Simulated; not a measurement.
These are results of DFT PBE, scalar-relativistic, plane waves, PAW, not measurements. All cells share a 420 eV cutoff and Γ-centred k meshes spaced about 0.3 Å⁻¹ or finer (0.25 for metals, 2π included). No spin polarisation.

Structures of ZnGe2N4, relaxed with PBE:

A.

Space group P2_1/m (No. 11). a = 8.223 Å, b = 3.105 Å, c = 8.423 Å, α = 90.00°, β = 118.70°, γ = 90.00°
```json
{"atom": "Zn", "site": "2e", "symmetry": "m", "x": "0.5984", "y": "0.7500", "z": "0.8298"}
{"atom": "Ge", "site": "2e", "symmetry": "m", "x": "0.2389", "y": "0.7500", "z": "0.4197"}
{"atom": "Ge", "site": "2e", "symmetry": "m", "x": "0.8338", "y": "0.2500", "z": "0.2328"}
{"atom": "N", "site": "2e", "symmetry": "m", "x": "0.3283", "y": "0.7500", "z": "0.6702"}
{"atom": "N", "site": "2e", "symmetry": "m", "x": "0.6871", "y": "0.2500", "z": "0.9858"}
{"atom": "N", "site": "2e", "symmetry": "m", "x": "0.3114", "y": "0.2500", "z": "0.3528"}
{"atom": "N", "site": "2e", "symmetry": "m", "x": "0.9779", "y": "0.7500", "z": "0.3088"}
```

B.

Space group I-42m (No. 121). a = 4.292 Å, b = 4.292 Å, c = 10.127 Å, α = 90.00°, β = 90.00°, γ = 90.00°
| atom | site | symmetry | x | y | z |
| --- | --- | --- | --- | --- | --- |
| Zn | 2b | -42m | 0.5000 | 0.5000 | 0.0000 |
| Ge | 4d | -4.. | 0.0000 | 0.5000 | 0.2500 |
| N | 8i | ..m | 0.7285 | 0.7285 | 0.1423 |

With PBE the energies per atom relative to A are: B +17 meV.

**Question.** What do the differences become with r2SCAN (500 eV) at these PBE geometries?

**Answer.** The order stays A < B.

```json
{"cell": "A", "group": "P2_1/m", "coarse PBE screen (meV/atom, to 10)": "0", "PBE, fine mesh (meV/atom)": "0", "r2SCAN at the PBE cell (meV/atom)": "0", "r2SCAN pressure (GPa)": "-5.3", "gap PBE (eV)": "0.00", "gap r2SCAN (eV)": "0.00"}
{"cell": "B", "group": "I-42m", "coarse PBE screen (meV/atom, to 10)": "20", "PBE, fine mesh (meV/atom)": "17", "r2SCAN at the PBE cell (meV/atom)": "26", "r2SCAN pressure (GPa)": "-5.3", "gap PBE (eV)": "0.00", "gap r2SCAN (eV)": "0.00"}
```

Energies count from A, gaps are read on the mesh, and pressure is positive in compression.

Even the lowest cell shown lies +0.46 eV/atom against the elements' standard structures at this level. The k mesh leaves some 4 meV/atom of noise in the energy of each metallic cell. With atoms moved at random, B came back. A had no clear such test and can be a saddle point.

Wall times with 7 to 14 atoms in the input, where recorded: r2SCAN single point (2 runs), 37 to 64 s each; PBE cell relaxation (2 runs), 95 s to 3.8 min each. They ran on one thread of Intel Xeon 6975P-C (Granite Rapids). Launch command: `dft run input.yaml --threads 1 --pin off --max-ram 2560MiB --backend cpu --events-out ev --progress --plain --runs-dir out`. Each time covers all that its run computed. The hosts were shared, and the program was a development build.
